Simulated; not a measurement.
## CuO: the effect of functional

Crystal: CuO.

```
Cu O
1.0
     0.00000    2.32725    2.32725
     2.32725    0.00000    2.32725
     2.32725    2.32725    0.00000
Cu O
1 1
Direct
  0.00000 0.00000 0.00000
  0.25000 0.25000 0.25000
```

Measurements of this composition are mostly on another form, of space group No. 15.

Alike in all runs:

* Program: an electronic-structure code
* Potentials or basis: built-in PAW
* k mesh: 6 × 6 × 6
* Occupations: fermi-dirac, width 0.05 eV
* Spin: no spin polarisation

Question: One run gave: pressure -20.6 GPa. Which functional did it use?
A. r2SCAN0
B. r2SCAN
C. RPBE
D. LDA
E. HSE06

Answer: D.

```tsv
functional	cutoff	pressure (GPa)
LDA	420 eV (not typed: the program's choice for these potentials)	-20.6
PBE	420 eV (not typed: the program's choice for these potentials)	-9.5
PBEsol	420 eV (not typed: the program's choice for these potentials)	-15.5
RPBE	420 eV (not typed: the program's choice for these potentials)	-5.1
revPBE	420 eV (not typed: the program's choice for these potentials)	-6.3
BLYP	420 eV (not typed: the program's choice for these potentials)	-5.1
r2SCAN	500 eV (not typed: the program's choice for these potentials)	-14.8
HSE06	420 eV (not typed: the program's choice for these potentials)	-13.2
PBE0	420 eV (not typed: the program's choice for these potentials)	-13.7
r2SCAN0	500 eV (not typed: the program's choice for these potentials)	-16.8
```

Caveats: all runs use coarse meshes; an odd number of electrons without spin polarisation forces a metal; a magnetic or distorted state may lie lower; the run has no spin polarisation; the PAW data sets come from PBE, with cores solved anew for the run's functional, which leaves a small shift of forces and pressure (some runs); the thresholds are loose for stress (some runs).

Time and hardware: 10 timed runs behind this (inputs of 2 atoms) took 2.2 s to 2.3 min of wall time each (median 3.1 s), on 2 threads of Arm Neoverse V1. For example: PBEsol band structure, 2.2 s; PBE band structure, 2.3 s; LDA band structure, 3 s; revPBE band structure, 3.2 s; PBE0 single point, 17 s; HSE06 band structure, 2.3 min. Launch command: `dft run input.yaml --threads 2 --pin off --max-ram 5632MiB --backend cpu --events-out ev --progress --plain --runs-dir out`. This isn't a like-for-like benchmark. The hosts were shared, and the program was a development build.
